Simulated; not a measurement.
**Two states of KNiO₂**

```xyz
8
Lattice="3.8092 -0.0086 0.0316 -0.0086 3.8439 -0.0163 0.0656 -0.0338 7.9276" Properties=species:S:1:pos:R:3 pbc="T T T"
O     2.7523    0.9527    7.9170
O     0.9220    2.9428    0.0049
K     1.0247    0.9184    5.3048
K     2.9711    2.9103    2.6699
Ni    0.9319    0.7756    0.5700
Ni    2.8306    2.7253    7.1780
O     0.8773    0.6931    2.4362
O     2.8701    2.8073    5.3514
```

Method: r2SCAN; PAW, plane waves to 500 eV, 5×5×3 (shifted by 0, 0, 0.5 steps) mesh, fermi-dirac occupations (width 0.1 eV), atoms fixed.

State A: Ni5 down, Ni6 up, O7 down, O8 up (collinear spin). State B: O1 up, O2 up, Ni5 up, Ni6 up, O7 up, O8 up (collinear spin).

**Question.** Compare the two self-consistent states.

**Answer.** State A is lower by 2.5 meV an atom at zero smearing. So small a gap isn't resolved on this mesh where a state is a metal.

```
state  free energy (meV/atom)  largest moment in a small sphere (μB)  net moment (μB/cell)  gap on mesh (eV)  pressure (GPa)  largest force (eV/Å)
    A                     0.0                                   1.71                  0.30             metal            -0.2                  3.24
    B                     2.8                                   1.75                  5.67             metal             0.2                  3.40
```

Origin: a cell with some sites substituted, so it need not be a known compound. Caveats: semilocal functionals often miss the gap of such magnets; the k mesh is coarse if the cell is a metal; atoms or cell far from equilibrium.

Run times: of two timed runs behind this (inputs of 8 atoms), the shorter took 4.3 min of wall time and the longer 4.7 min, on one thread (processor not recorded). The program was a development build.
